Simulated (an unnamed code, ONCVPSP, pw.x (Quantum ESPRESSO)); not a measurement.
**Equation-of-state test of one ONCV potential (B (Z = 5))**

```
Element                 : boron (B)
Generator               : ONCVPSP 4.0.1.1 (patched build)
Type                    : optimised norm-conserving Vanderbilt (ONCV)
Functional              : PBE
Relativity              : scalar-relativistic
Frozen core             : [He]
Valence charge          : 3
Reference configuration : 2s2 2p1
Partial waves           : 2s: rc 1.25 bohr, ncon 5, nbas 8, qcut 4.2 1/bohr, local; 2p: rc 4.00 bohr, ncon 4, nbas 8, qcut 2.8 1/bohr, 1 projector; d scattering state at 0.12 Ha: rc 3.65 bohr, ncon 4, nbas 7, qcut 3 1/bohr, 2 projectors, debl 0.8 Ha
Local potential         : the s channel
Core correction         : Teter function, fcfact 3.75, rcfact 1.75
```

Atomic tests: cutoffs needed: 12 Ha and 50 Ha (the cutoffs (Ha) at which the residual kinetic energy of the hardest occupied pseudo-wave falls to 1 and 0.1 mHa per electron); ghost test: no bound ghost flagged; no localised positive-energy state flagged; largest excitation error: +1026 meV (all-electron minus pseudo) for 2s1 2p0, out of 4 test configurations.

Crystal test: bcc B in pw.x 7.5, no spin, 18³ k-points, Fermi–Dirac smearing 0.01 Ry, cutoffs 115/460 Ry. The reference is all-electron LAPW (unnamed code) with the same functional, mesh and smearing; V0 and B0 come from Birch–Murnaghan fits to the pressures at five volumes. Errors are pseudo minus all-electron; Δ is the rms difference of the E(V) curves that follow from these fits, minima aligned, over ±6 % about the mean V0. Mesh and smearing are coarse, so the numbers serve the comparison and aren't converged zero-temperature values; the lattice is a test structure that the element need not adopt.

```json
{"V (Å³/atom)": "5.869", "P all-electron (GPa)": "11.78", "P pseudo (GPa)": "-257.08"}
{"V (Å³/atom)": "6.024", "P all-electron (GPa)": "4.93", "P pseudo (GPa)": "-247.64"}
{"V (Å³/atom)": "6.178", "P all-electron (GPa)": "-1.02", "P pseudo (GPa)": "-238.07"}
{"V (Å³/atom)": "6.332", "P all-electron (GPa)": "-6.17", "P pseudo (GPa)": "-228.50"}
{"V (Å³/atom)": "6.487", "P all-electron (GPa)": "-10.61", "P pseudo (GPa)": "-219.00"}
```

All-electron: a0 = 2.308 Å (V0 = 6.15 Å³/atom), B0 = 225.7 GPa.

Pseudopotential: converged, but broken (pressure over 100 GPa off). The pressure does not cross zero within the volumes sampled, so no fit is given. The largest radius (4.00 bohr) exceeds half the bond length (1.89 bohr), so the spheres overlap, which is one possible source of error among others. The pseudo pressure rises with volume over the whole range, a mechanical instability. A pressure error of this size marks a broken potential; the numbers have no physical meaning.

Q: At the middle volume, how do free energy and pressure move when the wave cutoff is lowered (ecutrho kept at four times it)?

A:

```json
{"cutoff (Ry)": "52", "shift of F (meV/atom)": "+9.3", "shift of P (GPa)": "-0.51"}
{"cutoff (Ry)": "69", "shift of F (meV/atom)": "+2.4", "shift of P (GPa)": "+0.03"}
{"cutoff (Ry)": "92", "shift of F (meV/atom)": "+1.6", "shift of P (GPa)": "+0.09"}
```

The run at the middle volume (195 k-points, 6 iterations) took about 4.8 s on one core of a shared host (AMD EPYC 9R45 96-Core Processor, 96 threads, 376 GiB, load 30).
